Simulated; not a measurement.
## Structure search for CdTeSe₃

Level of theory: DFT PBE, scalar-relativistic, plane waves, PAW. All cells share a 420 eV cutoff and Γ-centred k meshes spaced at most about 0.3 Å⁻¹ (about 0.25 or finer for metals, 2π included). No spin polarisation.

The zero of energy is the elements' standard structures at the same level; no fitted shifts are applied.

Temperature and zero-point effects are left out. Only the structures computed here compete, so a lower one can exist. Weakly bound directions are ill-defined at this level, which has no dispersion term (P4mm), and this can change margins and order among such cells. Spin–orbit coupling, which can matter for Te, is left out. The zero gap of P4mm, R32, Pm-3m at 30.8 Å³/atom may come from the functional, which often closes small gaps. The reference forms of Se and Te are held partly by dispersion forces, which this level lacks.

Invented guesses were relaxed alike, and ends that match in structure were merged. ΔE counts from the first row. Coordination counts Se atoms around Cd and Te (those within 1.25 times the shortest such distance or 1.15 times the sum of covalent radii; a plus sign parts nearer from farther groups; the shortest distance is added where it is long for a bond). The ends were matched against large subsets of the Crystallography Open Database and the Materials Project, so a missing match doesn't prove that a structure is unreported.

```tsv
#	reached from	type and space group	atoms	Å³/atom	coordination	ΔE (meV/atom)	gap on mesh (eV)	in databases
1	PrBPt3 type (P4mm)	P4mm (No. 99)	5	36.9	Cd 4, Te 1+4	0	0.00	no match
2	BaCO3 type (R32)	R32 (No. 155)	5	30.5	Cd 3, Te 6	37	0.00	no match
3	random cell	R-3m (No. 166)	5	28.6	Cd 6, Te 6 from 3.0 Å	192	0.00	no match
4	Ca3GeN type (Pm-3m)	cubic perovskite, Pm-3m (No. 221)	5	30.8	Cd 12 from 3.8 Å, Te 6	380	0.00	no match
5	KZrO3 type (Pm-3m)	cubic perovskite, Pm-3m (No. 221)	5	27.8	Cd 6, Te 12 from 3.7 Å	539	0.00	no match
6	random cell	P4/mmm (No. 123)	5	31.9	Cd 12 from 3.8 Å, Te 4	610	0.00	no match
```

The lowest: Space group P4mm (No. 99), tetragonal, a = 5.456 Å, c = 6.190 Å. Cd has 4 Se at 2.76 Å; around Te lie 1 Se at 2.40 Å and 4 Se at 2.88 Å; Se on a site of symmetry 2mm is surrounded by 2 Cd at 2.76 Å and 2 Te at 2.88 Å; Se on a site of symmetry 4mm is surrounded by 1 Te at 2.40 Å. Its energy over the elements is +0.02 eV/atom. The formation energy is too near zero to say whether this cell lies below the elements. An observed structure of this formula, if there is one, may be missing.

```
CELL_PARAMETERS angstrom
5.45633 0.00000 0.00000
0.00000 5.45633 0.00000
0.00000 0.00000 6.18965
ATOMIC_POSITIONS crystal
Cd 0.00000 0.00000 0.36333
Te 0.50000 0.50000 0.57982
Se 0.00000 0.50000 0.43068
Se 0.50000 0.50000 0.96809
Se 0.50000 0.00000 0.43068
```

The second: Space group R32 (No. 155), trigonal, a = 7.040 Å, c = 10.666 Å. Cd is surrounded by 3 Se at 2.64 Å; Te is surrounded by 6 Se at 2.84 Å; Se is surrounded by 1 Cd at 2.64 Å and 2 Te at 2.84 Å. Counting Se atoms around Cd and Te, the first has Cd 4, Te 1+4 and the second has Cd 3, Te 6. Cells relaxed within their symmetry can be saddle points. Some types were kept out of the candidates beforehand, so the set may lack a known form.
